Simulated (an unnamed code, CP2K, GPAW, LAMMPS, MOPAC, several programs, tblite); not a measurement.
Many methods on one cell: Cd3HgTe4 (ordering on zincblende)

An ordered 8-atom cell of Cd3HgTe4 on the zincblende lattice (P-43m), relaxed with r2SCAN in the unnamed code, was computed with several methods. It is cubic, P-43m (No. 215); conventional cell a = 6.561 Å, 35.31 Å³ an atom. Cd has 4 Te at 2.84 Å; Te has 3 Cd at 2.84 Å and 1 Hg at 2.85 Å; Hg has 4 Te at 2.85 Å. Values at 0 K without nuclear motion; spin polarisation is off, and the phase may be a hypothetical one.

```yaml
crystal:
  lattice:
    - [6.56138, 0.00000, 0.00000]
    - [0.00000, 6.56138, 0.00000]
    - [0.00000, 0.00000, 6.56138]
  atoms:
    - { symbol: Cd, position: [0.50000, 0.00000, 0.00000] }
    - { symbol: Te, position: [0.75068, 0.24932, 0.24932] }
    - { symbol: Cd, position: [0.00000, 0.50000, 0.00000] }
    - { symbol: Te, position: [0.24932, 0.75068, 0.24932] }
    - { symbol: Cd, position: [0.00000, 0.00000, 0.50000] }
    - { symbol: Te, position: [0.24932, 0.24932, 0.75068] }
    - { symbol: Hg, position: [0.50000, 0.50000, 0.50000] }
    - { symbol: Te, position: [0.75068, 0.75068, 0.75068] }
```

Gaps and times are for a single point on this cell; volume and bulk modulus come from each method's own relaxation or energy curve at fixed shape, which is too stiff where a cell has free coordinates or axes. Times are rough, from shared hosts (Arm Neoverse V2), and each method has its own mesh and cell size. A dagger marks a closed or tiny gap in a crystal that DFT finds insulating: a failure of the method or a wrong SCF state. A double dagger marks a value from a curve with shape and coordinates held. PM6 (MOPAC): levels, charges or heat of formation failed a check of plausibility, so no values are given. A star marks a curve whose lowest point is an end point. PM6 (MOPAC), PM7 (MOPAC), GFN1-xTB (tblite), GFN2-xTB (tblite) treat a cluster of cells at its zone centre, which samples few k points: where these miss a band edge, the gap comes out too large for that reason alone. Gaps from k meshes are read at a limited set of points (mesh, symmetry points, PBE's band edges), so each method's own least gap may be somewhat smaller. Force fields have no electrons; where one was fitted to this phase, its volume and modulus reflect the fit. xTB and the PM methods were fitted mostly to molecules, and can miss a solid's gap by electronvolts. Minimal bases can be far off for gaps. GLLB-SC's gap includes the derivative discontinuity. d marks a direct gap, i an indirect one (no mark: not told apart), a dash a value that wasn't computed or didn't pass its checks.

| method | kind | gap (eV) | own volume (Å³/atom) | bulk modulus (GPa) | atoms computed | processor time |
| --- | --- | --- | --- | --- | --- | --- |
| CdTeZnSeHgS0.sw (LAMMPS) | force field | – | 33.91 | 43‡ | 8 | – |
| PM6 (MOPAC) | semi-empirical | – | – | – | 64 | – |
| PM7 (MOPAC) | semi-empirical | 5.63 | 31.91*‡ | – | 64 | – |
| GFN1-xTB (tblite) | tight binding | 0.00† | – | – | 64 | – |
| GFN2-xTB (tblite) | tight binding | 1.64 | 37.48‡ | 30‡ | 64 | – |
| light PBE (260 eV, its own mesh) | light plane-wave | 0.22 d | – | – | 8 | 5.2 s |
| PBE/SZV (CP2K) | small basis | 0.63 d | 38.24‡ | 35‡ | 8 | – |
| PBE | semilocal | 0.26 d | 36.39 | 35‡ | 8 | 22 s |
| PBE/DZVP (CP2K) | small basis | 0.35 d | 36.94‡ | 34‡ | 8 | – |
| r2SCAN | semilocal | 0.69 d | 35.31 | 40‡ | 8 | 41 s |
| GLLB-SC (GPAW) | model potential | 0.74 | – | – | 8 | – |

Against r2SCAN (0.69 eV) and with closed or daggered gaps left aside, the nearest gap at the points sampled is that of GLLB-SC (GPAW) (+0.05 eV) and the farthest that of PM7 (MOPAC) (+4.94 eV). r2SCAN is only a yardstick of convenience: semilocal gaps usually lie below measured ones, which GLLB-SC and hybrids aim to mend.

Volumes against r2SCAN's: CdTeZnSeHgS0.sw (LAMMPS) -4.0 %, PBE +3.1 %.

Spin-orbit coupling is left out; in compounds of Pb, Bi, Tl or Hg it can lower a gap by up to about 1 eV, split its edges or invert the bands.
